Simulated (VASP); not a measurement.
Set up this calculation in VASP 6.6.1, as the native input.

```
Task                   : work function
Functional             : PBE
Potentials or basis    : VASP PAW PBE potentials, release 64 (Si, Ni)
Cutoff                 : 520 eV
k mesh                 : 10 × 10 × 1
Occupations            : methfessel-paxton, width 0.1 eV
Spin                   : no spin polarisation
Dipole correction      : yes
Further INCAR settings : ALGO = Normal; EDIFF = 1e-06
```

The structure of Si2Ni lies in POSCAR:

```
Si2Ni                                   
1.0
    3.8668983000      0.0000000000      0.0000000000
   -1.9334491000      3.3488322000      0.0000000000
    0.0000000000      0.0000000000     30.6252887400
  Si              Ni            
     4     2
Direct
     0.6666669999999968    0.3333330000000032    0.4280994112633844
     0.0000000000000000    0.0000000000000000    0.4728383888148167
     0.3333340000000007    0.6666659999999993    0.5271649111851863
     0.6666669999999968    0.3333330000000032    0.5719005887366158
     0.3333340000000007    0.6666659999999993    0.4503168218515196
     0.0000000000000000    0.0000000000000000    0.5496798781484774
```

The cell was built by a generator and needn't be a form met in nature.

These files were run (other wordings do the same):

INCAR

```
PREC = Accurate
ENCUT = 520
EDIFF = 1E-6
ISMEAR = 1
SIGMA = 0.1
LREAL = False
LASPH = True
NELM = 150
ALGO = Normal
ISIF = 2
LWAVE = False
LCHARG = True
LDIPOL = True
IDIPOL = 3
DIPOL = 0.5 0.5 0.500
GGA = PE
LVHAR = True
LVACPOTAV = True
KPAR = 2
```

KPOINTS

```
regular mesh
0
Gamma
  10 10 1
```

Potentials or basis: VASP PAW PBE potentials, release 64 (Si, Ni).

The run is started by

```sh
$ cat potpaw_PBE.64/Si/POTCAR potpaw_PBE.64/Ni/POTCAR > POTCAR
$ mpirun -np 2 vasp_std > vasp.out
```

Results of the run:

The largest force is 0.019 eV/Å, the band gap on the k mesh is none (metal or under the smearing width) and the work function of the upper face is 4.54 eV. The work function of the lower face is 4.54 eV.

Run time: 2.1 min on 2 MPI ranks on Intel(R) Xeon(R) 6975P-C (Granite Rapids) (shared host), peak memory 0.52 GiB a rank.
